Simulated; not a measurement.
# FeAs: pressure against volume per atom

Results calculated with an electronic-structure code, not measured. Periodic Kohn-Sham DFT of a crystal at fixed atoms; pressure and stress are positive in compression; the energy is the free energy less that of spherical unpolarised free atoms; site moments are those in the method's own spheres, positive along +z.

Cell of the first row (space group Fm-3m, No. 225):
```
CELL_PARAMETERS angstrom
0.00000 2.44100 2.44100
2.44100 0.00000 2.44100
2.44100 2.44100 0.00000
ATOMIC_POSITIONS crystal
Fe 0.00000 0.00000 0.00000
As 0.50000 0.50000 0.50000
```

Settings of every row: method frozen-core PAW; functional PBE; relativity scalar; k mesh 15x15x15; filling fermi-dirac; smearing width 0.05 eV; wave cutoff 420 eV; paw set soft_2.

Atom:
```csv
element,start moment (bohr magneton)
Fe,3
As,0
```

Limits: the cell comes from a prototype or a list of computed structures and needn't be the stable phase; with one magnetic atom in the cell only parallel moments are possible.

```csv
row,volume per atom (Å³),pressure (GPa),cell moment (bohr magneton)
1,14.544,6.234,2.14
2,15,2.837,2.274
3,15.464,0.007,2.409
4,15.928,?,?
5,16.392,-4.431,2.656
```

Question: what pressure should row 4 give?

Worked fit of pressure. Take u = (V_r/V)^(2/3) − 1 with V_r = 15.232 Å³ an atom, which is twice the finite (Eulerian) strain; such expansions in the strain, on which the Birch-Murnaghan equation of state is built, carry the rest volume and the bulk modulus. The shown rows have u = 0.03129, 0.01028, -0.01003, -0.04775. Least squares give pressure = 1.363 + 141.839 × u + 431.14 × u² GPa; a straight line predicts inner rows, each left out in turn, worse (root mean square 0.42 against 0.06 GPa). The rows lie off it by 0.011, -0.030, 0.023, -0.004 (root mean square 0.02 GPa). The pressure vanishes at u = -0.0099, or V = 15.46 Å³ an atom, and there the bulk modulus at fixed shape and fractions is B = −V dP/dV = (2/3)(1 + u) dP/du = 88 GPa. The withheld row has u = -0.02935, so the fit gives 1.363 + 141.839 × (-0.02935) + 431.14 × (-0.02935)² = -2.429 GPa.

The calculation gave -2.397 GPa. The fit lies 0.032 GPa (1.3 % of the value, 0.3 % of the column's range) below it; its largest miss of a shown row is 0.030 GPa.

The other values of row 4: cell moment 2.535 bohr magneton.

Cost: 5 timed runs behind this (inputs of 2 atoms) took 19 to 52 s of wall time each (median 21 s), on one thread (processor not recorded). The program was a development build.
